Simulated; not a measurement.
# What strain does to Sr2SO (ordering on rocksalt)

Sr2SO as one 4-atom ordering (P4/mmm) on the rocksalt lattice, relaxed with r2SCAN in a plane-wave code. It is tetragonal, P4/mmm (No. 123); a = 4.021 Å, c = 5.692 Å in the conventional setting, 23.01 Å³ an atom. Around O lie 6 Sr at 2.84–2.85 Å; around Sr lie 4 S at 2.84 Å and 2 O at 2.85 Å; around S lie 6 Sr at 2.84–2.85 Å; around Sr lie 4 O at 2.84 Å and 2 S at 2.85 Å.

The axes x, y and z are those of this cell:
```xyz
4
Lattice="4.0209 0.0000 0.0000 0.0000 4.0209 0.0000 0.0000 0.0000 5.6919" Properties=species:S:1:pos:R:3 pbc="T T T"
O     0.0000    0.0000    0.0000
Sr    0.0000    0.0000    2.8459
S     2.0104    2.0104    2.8459
Sr    2.0104    2.0104    0.0000
```

Unstrained: The PBE gap is direct at Γ: 2.201 eV. With r2SCAN the gap is 2.616 eV and direct, at Γ. HSE06 gives a direct gap of 3.412 eV at Γ. Meshes: PBE 6×6×4, r2SCAN 6×6×4, HSE06 4×4×4. Strains are changes of length per length. After each strain the atoms were relaxed again with r2SCAN within the symmetry that the strain leaves, so tilts or polar shifts that break it weren't tested; points keep the names that they have in the unstrained zone. Note: simulated data, non-magnetic, for a generated structure that need not be the stable one.

Changes of the least gap in eV (an overlap counts as a negative gap):

| strain | volume change (%) | space group | PBE | r2SCAN | HSE06 | energy rise, r2SCAN (meV/atom) |
| --- | --- | --- | --- | --- | --- | --- |
| uniaxial +2.29 % along x | +2.3 | Pmmm | -0.009 | -0.012 | -0.014 | 4.3 |
| biaxial +5.82 % in x and y, z held | +12.0 | P4/mmm | +0.077 | +0.059 | +0.038 | 64.4 |

Uniaxial +2.29 % along x, other directions held. HSE06: the gap goes from 3.412 to 3.398 eV (-0.014 eV); with r2SCAN the top three valence levels at Γ, grouped 2+1 from the top over 45 meV, become 1+1+1 over 64 meV. Stress change with r2SCAN, compression positive: xx -2.55, yy -0.89, zz -0.60 GPa.

Biaxial +5.82 % in x and y, z held. HSE06: the gap goes from 3.412 to 3.450 eV (+0.038 eV); with r2SCAN the top three valence levels at Γ, grouped 2+1 from the top over 45 meV, become 2+1 over 13 meV. Stress change with r2SCAN, compression positive: xx -6.49, yy -6.49, zz -2.73 GPa.

The meshes of the hybrids are coarse, so their gaps aren't converged to the digits shown.

The splittings at Γ are without spin-orbit coupling, which regroups them where it is of like size or larger.

Wall-clock times with 4 atoms in the input: PBE single point (2 runs), 1.2 to 1.8 s each on 4 threads; r2SCAN single point (3 runs), 3.4 to 17 s each on 2 to 4 threads; PBE band structure, 11 s on 2 threads; HSE06 single point (3 runs), 30 s to 3.6 min each on 2 to 4 threads; PBE relaxation, 34 s on 2 threads; r2SCAN relaxation, 46 s on 2 threads. The processor wasn't recorded. This isn't a like-for-like benchmark. The program was a development build.
